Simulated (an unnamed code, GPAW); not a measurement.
# An Ir chain with one Au atom in line: relaxation, then transmission at several levels, part 3 of 4

Wanted: T(E) of an Ir chain with one Au atom in line at a relaxed geometry in two programs, beside the unrelaxed structure.

GPAW 26.7.0 and the unnamed code; unnamed-code plane waves; relaxation of the junction with the lead ends held; PAW set soft_1 (the session's first sound run).

So far, transmission at the Fermi level (one spin): step 3 (plane waves, PBE) 1.30.

**4. GPAW, dzp**

The script solves lead and junction separately, takes H and S in the orbital basis, and joins semi-infinite leads through their self-energies; the dzp basis is the working standard.

This step: GPAW LCAO, PAW setups; Landauer transmission from Green's functions with principal layers (ASE), zero bias (GPAW 26.7.0).

Contents of run.py:

```python
import json
import numpy as np
from ase import Atoms
from ase.transport.calculators import TransportCalculator
from gpaw import GPAW, FermiDirac
from gpaw.lcao.tools import get_lcao_hamiltonian
from scipy.linalg import eigh

# The junction with lead layers at both ends, along the third cell vector
device = Atoms(
    ['Ir', 'Ir', 'Ir', 'Ir', 'Ir', 'Ir', 'Ir', 'Ir', 'Au', 'Ir', 'Ir', 'Ir', 'Ir', 'Ir', 'Ir', 'Ir', 'Ir'],
    positions=[
        [4.50000, 4.50000, 1.15000],
        [4.50000, 4.50000, 3.45000],
        [4.50000, 4.50000, 5.75000],
        [4.50000, 4.50000, 8.05000],
        [4.50000, 4.50000, 10.35000],
        [4.50000, 4.50000, 12.65000],
        [4.59495, 5.40782, 14.80715],
        [4.51718, 4.66732, 16.95190],
        [4.56230, 5.33281, 19.68074],
        [4.51384, 4.66680, 22.39062],
        [4.55906, 5.41652, 24.53306],
        [4.50000, 4.50000, 26.68880],
        [4.50000, 4.50000, 28.98880],
        [4.50000, 4.50000, 31.28880],
        [4.50000, 4.50000, 33.58880],
        [4.50000, 4.50000, 35.88880],
        [4.50000, 4.50000, 38.18880]],
    cell=[[9.0, 0.0, 0.0], [0.0, 9.0, 0.0], [0.0, 0.0, 39.3388]],
    pbc=True)

# One principal layer of the lead: the first 5 atoms of the device
lead = Atoms(
    ['Ir', 'Ir', 'Ir', 'Ir', 'Ir'],
    positions=[
        [4.50000, 4.50000, 1.15000],
        [4.50000, 4.50000, 3.45000],
        [4.50000, 4.50000, 5.75000],
        [4.50000, 4.50000, 8.05000],
        [4.50000, 4.50000, 10.35000]],
    cell=[[9.0, 0.0, 0.0], [0.0, 9.0, 0.0], [0.0, 0.0, 11.5]],
    pbc=True)

settings = dict(mode='lcao', basis='dzp', xc='PBE', h=0.2,
                occupations=FermiDirac(0.1), maxiter=250,
                mixer=dict(beta=0.1, nmaxold=8, weight=100.0),
                convergence=dict(density=0.0001))
energies = np.arange(-2, 2 + 1e-9, 0.025)
eta = 0.0001
n1, n2 = 1, 1
# k and -k transmit alike, so half of the mesh across the current serves
mesh = [(i, j) for i in range(n1) for j in range(n2) if (i, j) <= (-i % n1, -j % n2)]
weights = np.array([1 if (i, j) == (-i % n1, -j % n2) else 2 for i, j in mesh]) / (n1 * n2)

# [... helper functions left out ...]
fermi_lead = ground_state(lead, (1, 1, 10), 'lead.txt')
fermi_device = ground_state(device, (1, 1, 2), 'device.txt')
# [... loop over the mesh left out, but for ...]
        # Shift the lead onto the potential of the device's first layer
        shift = ((H[:, 0, 0] - H0[:, 0, 0]) / S0[0, 0]).real.mean()
# [...]
kT = 8.617333e-5 * 300
bias = [0.1, 0.2, 0.5, 1.0, 1.5, 2.0]
# [... integrals and printing left out ...]
```

Started as:

```sh
OMP_NUM_THREADS=1 OPENBLAS_NUM_THREADS=1 python run.py
```

The program printed:

```text
basis functions: device 447, principal layer 135
Fermi level: lead -3.8817 eV, device -3.8551 eV; lead shifted by 0.0017 eV
largest coupling past the next layer 1.48e-06 eV, largest misfit of the first layer 0.138 eV
  E-E_F (eV)   T (one spin)  channels
    -2.000    8.2264e-01    4.0000
    -1.975    8.0229e-01    4.0000
    -1.950    7.8825e-01    4.0000
    -1.925    7.8400e-01    4.0000
    -1.900    7.9496e-01    4.0000
    -1.875    8.3220e-01    4.0000
    -1.850    9.1695e-01    4.0000
    -1.825    1.1082e+00    4.0000
    -1.800    1.5108e+00    4.0000
    -1.775    1.9230e+00    4.0000
    -1.750    6.1504e-01    4.0000
    -1.725    2.6400e-01    4.0000
    -1.700    2.4867e-01    4.0000
    -1.675    2.8730e-01    4.0000
    -1.650    3.4906e-01    4.0000
    -1.625    4.2862e-01    4.0000
[...]
1.825    9.1396e-01    3.0000
     1.850    9.0465e-01    3.0000
     1.875    8.9463e-01    3.0000
     1.900    8.8291e-01    3.0000
     1.925    8.6512e-01    3.0000
     1.950    9.2067e-01    1.0000
     1.975    9.7018e-01    1.0000
     2.000    9.9211e-01    1.0000
conductance at 300 K: 1.4186 G0 a cell; thermopower 15.08 uV/K
current from the zero-bias T(E) at 0.1 V: 11.071 uA
current from the zero-bias T(E) at 0.2 V: 22.592 uA
current from the zero-bias T(E) at 0.5 V: 58.613 uA
current from the zero-bias T(E) at 1.0 V: 96.439 uA
current from the zero-bias T(E) at 1.5 V: 127.31 uA
current from the zero-bias T(E) at 2.0 V: 161.85 uA
```

Numbers from this step:

```yaml
conductance: 1.419 G₀
largest_coupling_past_the_next_principal_layer: 1.48e-6 eV
largest_misfit_of_the_first_principal_layer: 0.1383 eV
shift_that_aligns_the_lead: 0.001734 eV
basis_functions_of_the_junction: 447
basis_functions_of_a_principal_layer: 135
transmission_at_the_fermi_level_one_spin: 1.389
```

One spin. Table of transmission, zone mean by energy, zero at the Fermi level:

```
energy (eV)  transmission, zone mean
     -2.000                    0.823
     -1.800                     1.51
     -1.775                     1.92
     -1.600                    0.521
     -1.400                    0.949
     -1.200                    0.997
     -1.125                     1.05
     -1.000                    0.960
     -0.800                    0.705
     -0.600                    0.557
     -0.400                    0.573
     -0.200                     1.88
     -0.150                     1.94
      0.000                     1.39
      0.200                     1.42
      0.400                     1.13
      0.600                     1.02
      0.800                    0.966
      1.000                    0.998
      1.200                    0.992
      1.400                     1.00
      1.600                    0.982
      1.800                    0.923
      2.000                    0.992
```

Crossings of the lead's bands, unfolded to its shortest repeat. Table of open channels, zone mean by energy, zero at the Fermi level:

energy (eV), open channels, zone mean and a bar from the least value:
```
   -2.000       4.00 ##################
   -1.900       4.00 ##################
   -1.800       4.00 ##################
   -1.700       4.00 ##################
   -1.600       4.00 ##################
   -1.500       4.00 ##################
   -1.400       4.00 ##################
   -1.300       6.00 ##############################
   -1.200       6.00 ##############################
   -1.100       6.00 ##############################
   -1.000       6.00 ##############################
   -0.900       6.00 ##############################
   -0.800       6.00 ##############################
   -0.700       6.00 ##############################
   -0.600       6.00 ##############################
   -0.500       6.00 ##############################
   -0.400       6.00 ##############################
   -0.300       6.00 ##############################
   -0.200       6.00 ##############################
   -0.100       6.00 ##############################
    0.000       6.00 ##############################
    0.100       4.00 ##################
    0.200       4.00 ##################
    0.300       4.00 ##################
    0.400       4.00 ##################
    0.500       4.00 ##################
    0.600       4.00 ##################
    0.700       4.00 ##################
    0.800       4.00 ##################
    0.900       3.00 ############
    1.000       3.00 ############
    1.100       3.00 ############
    1.200       3.00 ############
    1.300       3.00 ############
    1.400       3.00 ############
    1.500       3.00 ############
    1.600       3.00 ############
    1.700       3.00 ############
    1.800       3.00 ############
    1.900       3.00 ############
    2.000       1.00
```

Not self-consistent under bias; the bias window is split evenly. Table of current through one cell, from the zero-bias transmission by bias:

```
bias (V)  current through one cell, from the zero-bias transmission (μA)
   0.100                                                            11.1
   0.200                                                            22.6
   0.500                                                            58.6
   1.000                                                            96.4
   1.500                                                             127
   2.000                                                             162
```

Transmission of the three most open eigenchannels against energy, zero at the Fermi level:

```
energy (eV)  channel 1  channel 2  channel 3
     -2.000      0.352      0.248      0.222
     -1.900      0.316      0.276      0.199
     -1.800      0.899      0.395      0.201
     -1.700      0.155     0.0835    0.00618
     -1.600      0.390      0.101     0.0281
     -1.500      0.756     0.0670     0.0291
     -1.400      0.882     0.0393     0.0258
     -1.300      0.849     0.0223     0.0198
     -1.200      0.941     0.0266     0.0165
     -1.100      0.995     0.0338     0.0119
     -1.000      0.907     0.0354    0.00900
     -0.900      0.768     0.0354    0.00742
     -0.800      0.654     0.0348    0.00786
     -0.700      0.566     0.0365    0.00866
     -0.600      0.497     0.0429    0.00977
     -0.500      0.453     0.0545     0.0119
     -0.400      0.458     0.0671     0.0277
     -0.300      0.657      0.157     0.0567
     -0.200      0.995      0.765     0.0953
     -0.100      0.997      0.742     0.0676
      0.000      0.997      0.360     0.0267
      0.100      0.979      0.251    0.00839
      0.200      0.993      0.408     0.0150
      0.300      0.998      0.284    0.00612
      0.400      0.998      0.128    0.00252
      0.500      0.995     0.0567    0.00109
      0.600      0.987     0.0288     4.8e-4
      0.700      0.972     0.0168     2.0e-4
      0.800      0.955     0.0109     6.1e-5
      0.900      0.997    0.00767     1.4e-7
      1.000      0.992    0.00577     3.4e-7
      1.100      0.985    0.00456     3.9e-7
      1.200      0.988    0.00375     1.4e-7
      1.300      0.994    0.00318     5.6e-9
      1.400      0.999    0.00274     9.0e-7
      1.500      0.995    0.00239     4.1e-6
      1.600      0.980    0.00205     1.1e-5
      1.700      0.954    0.00166     2.3e-5
      1.800      0.922    0.00114     3.6e-5
      1.900      0.882     3.8e-4     2.8e-5
      2.000      0.992    3.6e-10    1.9e-11
```

At the Fermi level T is 1.39 against 1.30 in plane waves. Couplings past the next layer reach 1.5e-6 eV, small enough to drop; the matrix elements of the cell's first layer differ from the bulk lead's by up to 0.14 eV. That layer keeps its own values in the calculation, and only beyond it is the lead taken as perfect. The Fermi levels of lead and junction count from different zeros of potential, one for each periodic cell; with both set to zero, the small remaining shift is what aligns them. Without spin-orbit coupling, which is large for these atoms, channel counts and T are those of the scalar-relativistic bands. By hand: G = 1.419 × 77.48 μS = 110 μS, a resistance of 9.10 kΩ; at 0.1 V a linear junction would pass 11.0 μA, and the integral over the bias window gives 11.1 μA.

**5. GPAW, szp: basis = "szp(dzp)"**

The second zeta is dropped, the polarisation orbitals stay.

run.py, as its differences from that of step 4:

```diff
@@ -44,3 +44,3 @@
 
-settings = dict(mode='lcao', basis='dzp', xc='PBE', h=0.2,
+settings = dict(mode='lcao', basis='szp(dzp)', xc='PBE', h=0.2,
                 occupations=FermiDirac(0.1), maxiter=250,
```

The program printed:

```text
basis functions: device 249, principal layer 75
Fermi level: lead -3.5970 eV, device -3.5724 eV; lead shifted by 0.0005 eV
largest coupling past the next layer 1.48e-06 eV, largest misfit of the first layer 0.149 eV
  E-E_F (eV)   T (one spin)  [channel counts left out]
    -2.000    7.3822e-01
    -1.975    7.3817e-01
    -1.950    7.5616e-01
[...]
1.975    9.3882e-01
     2.000    9.8368e-01
conductance at 300 K: 1.4643 G0 a cell; thermopower 17.67 uV/K
current from the zero-bias T(E) at 0.1 V: 11.401 uA
current from the zero-bias T(E) at 0.2 V: 23.1 uA
current from the zero-bias T(E) at 0.5 V: 58.487 uA
current from the zero-bias T(E) at 1.0 V: 95.439 uA
current from the zero-bias T(E) at 1.5 V: 125.07 uA
current from the zero-bias T(E) at 2.0 V: 157.26 uA
```

This step gave:

```
conductance                                 : 1.464 G₀
largest misfit of the first principal layer : 0.1488 eV
shift that aligns the lead                  : 4.53e-4 eV
basis functions of the junction             : 249
basis functions of a principal layer        : 75
transmission at the Fermi level (one spin)  : 1.441
```

One spin. Table of transmission, zone mean by energy, zero at the Fermi level:

```
energy (eV)  transmission, zone mean
     -2.000                    0.738
     -1.900                    0.906
     -1.825                     1.90
     -1.800                    0.498
     -1.700                    0.437
     -1.600                    0.821
     -1.500                     1.00
     -1.400                     1.03
     -1.300                     1.01
     -1.225                     1.04
     -1.200                     1.04
     -1.100                    0.964
     -1.000                    0.811
     -0.900                    0.680
     -0.800                    0.594
     -0.700                    0.537
     -0.600                    0.503
     -0.500                    0.502
     -0.400                    0.562
     -0.300                    0.844
     -0.200                     1.80
     -0.150                     1.97
     -0.100                     1.89
      0.000                     1.44
      0.100                     1.11
      0.200                     1.41
      0.300                     1.29
      0.400                     1.13
      0.500                     1.05
      0.600                     1.01
      0.700                    0.984
      0.800                    0.950
      0.900                     1.01
      1.000                    0.999
      1.100                    0.996
      1.200                    0.998
      1.300                     1.00
      1.400                     1.00
      1.500                    0.992
      1.600                    0.973
      1.700                    0.945
      1.800                    0.913
      1.900                    0.881
      2.000                    0.984
```

The conductance, 1.46 G₀, lies 3.2 % above that of the dzp run.

**6. GPAW, sz: basis = "sz(dzp)"**

The minimal basis is the cheapest rung: no second zeta and no polarisation.

run.py, as its differences from that of step 5:

```diff
@@ -44,3 +44,3 @@
 
-settings = dict(mode='lcao', basis='szp(dzp)', xc='PBE', h=0.2,
+settings = dict(mode='lcao', basis='sz(dzp)', xc='PBE', h=0.2,
                 occupations=FermiDirac(0.1), maxiter=250,
```

The program printed:

```text
basis functions: device 198, principal layer 60
Fermi level: lead -3.6006 eV, device -3.5659 eV; lead shifted by -0.0003 eV
largest coupling past the next layer 1.47e-06 eV, largest misfit of the first layer 0.093 eV
  E-E_F (eV)   T (one spin)  [channel counts left out]
    -2.000    7.2752e-01
    -1.975    7.5976e-01
    -1.950    8.3544e-01
[...]
1.975    9.3877e-01
     2.000    9.7662e-01
conductance at 300 K: 1.4385 G0 a cell; thermopower 18.23 uV/K
current from the zero-bias T(E) at 0.1 V: 11.198 uA
current from the zero-bias T(E) at 0.2 V: 22.671 uA
current from the zero-bias T(E) at 0.5 V: 56.664 uA
current from the zero-bias T(E) at 1.0 V: 92.335 uA
current from the zero-bias T(E) at 1.5 V: 120.88 uA
current from the zero-bias T(E) at 2.0 V: 151.76 uA
```

Numbers from this step:

* conductance: 1.439 G₀
* largest coupling past the next principal layer: 1.47e-6 eV
* largest misfit of the first principal layer: 0.09307 eV
* shift that aligns the lead: -2.88e-4 eV
* basis functions of the junction: 198
* basis functions of a principal layer: 60
* transmission at the Fermi level (one spin): 1.416

One spin. The transmission, zone mean by energy, zero at the Fermi level:

```
energy (eV)  transmission, zone mean
     -2.000                    0.728
     -1.900                     1.37
     -1.875                     1.90
     -1.800                    0.251
     -1.700                    0.573
     -1.600                    0.914
     -1.500                     1.03
     -1.425                     1.04
     -1.400                     1.04
     -1.300                     1.03
     -1.200                     1.01
     -1.100                    0.891
     -1.000                    0.731
     -0.900                    0.617
     -0.800                    0.547
     -0.700                    0.501
     -0.600                    0.477
     -0.500                    0.482
     -0.400                    0.542
     -0.300                    0.778
     -0.200                     1.68
     -0.150                     1.93
     -0.100                     1.87
      0.000                     1.42
      0.100                     1.09
      0.200                     1.36
      0.300                     1.26
      0.400                     1.11
      0.500                     1.04
      0.600                    0.993
      0.700                    0.945
      0.800                    0.966
      0.900                     1.00
      1.000                     1.00
      1.100                     1.00
      1.200                     1.00
      1.300                    0.999
      1.400                    0.989
      1.500                    0.970
      1.600                    0.940
      1.700                    0.902
      1.800                    0.860
      1.900                    0.813
      2.000                    0.977
```

The conductance, 1.44 G₀, lies 1.4 % above that of the dzp run.

**7. RPBE in the dzp basis: xc = "RPBE"**

Back in the dzp basis, the functional changes from PBE to RPBE, to set the spread between functionals beside that between bases.

run.py, as its differences from that of step 6:

```diff
@@ -44,3 +44,3 @@
 
-settings = dict(mode='lcao', basis='sz(dzp)', xc='PBE', h=0.2,
+settings = dict(mode='lcao', basis='dzp', xc='RPBE', h=0.2,
                 occupations=FermiDirac(0.1), maxiter=250,
```

The program printed:

```text
basis functions: device 447, principal layer 135
Fermi level: lead -3.7906 eV, device -3.7628 eV; lead shifted by 0.0030 eV
largest coupling past the next layer 1.47e-06 eV, largest misfit of the first layer 0.133 eV
  E-E_F (eV)   T (one spin)  [channel counts left out]
    -2.000    8.0774e-01
    -1.975    7.9839e-01
    -1.950    7.9198e-01
[...]
1.975    9.5988e-01
     2.000    9.8608e-01
conductance at 300 K: 1.3928 G0 a cell; thermopower 14.55 uV/K
current from the zero-bias T(E) at 0.1 V: 10.877 uA
current from the zero-bias T(E) at 0.2 V: 22.243 uA
current from the zero-bias T(E) at 0.5 V: 58.059 uA
current from the zero-bias T(E) at 1.0 V: 95.682 uA
current from the zero-bias T(E) at 1.5 V: 126.54 uA
current from the zero-bias T(E) at 2.0 V: 161.26 uA
```

This step gave:

```
conductance                                 : 1.393 G₀
largest misfit of the first principal layer : 0.1332 eV
shift that aligns the lead                  : 0.003037 eV
basis functions of the junction             : 447
basis functions of a principal layer        : 135
transmission at the Fermi level (one spin)  : 1.361
```

One spin. Table of transmission, zone mean by energy, zero at the Fermi level:

energy (eV), transmission, zone mean and a bar from the least value:
```
   -2.000       0.81 ##########
   -1.900       0.83 ##########
   -1.800       1.90 #############################
   -1.700       0.24 
   -1.600       0.49 ####
   -1.500       0.83 ##########
   -1.400       0.94 ############
   -1.300       0.88 ###########
   -1.200       0.98 #############
   -1.100       1.05 ##############
   -1.000       0.97 #############
   -0.900       0.83 ##########
   -0.800       0.71 ########
   -0.700       0.62 #######
   -0.600       0.56 ######
   -0.500       0.52 #####
   -0.400       0.56 ######
   -0.300       0.92 ############
   -0.200       1.88 #############################
   -0.175       1.93 ##############################
   -0.100       1.78 ###########################
    0.000       1.36 ####################
    0.100       1.25 ##################
    0.200       1.40 #####################
    0.300       1.28 ##################
    0.400       1.13 ################
    0.500       1.05 ##############
    0.600       1.01 ##############
    0.700       0.99 #############
    0.800       0.96 #############
    0.900       1.00 #############
    1.000       1.00 #############
    1.100       0.99 #############
    1.200       0.99 #############
    1.300       1.00 #############
    1.400       1.00 #############
    1.500       1.00 #############
    1.600       0.98 #############
    1.700       0.95 #############
    1.800       0.92 ############
    1.900       0.87 ###########
    2.000       0.99 #############
```

The conductance, 1.39 G₀, lies 1.8 % below that of the dzp run.

(Continued in part 4 of 4.)

[Logs are printed without paths, hosts, clocks, repeated set-up lines and the standing remarks that a program may print on its own settings, such as how far it seeks lower states.]

[Hosts, paths, dates, database ids (printed as entryN), source tags and the programs' standing remarks are cut or masked in the printed files.]
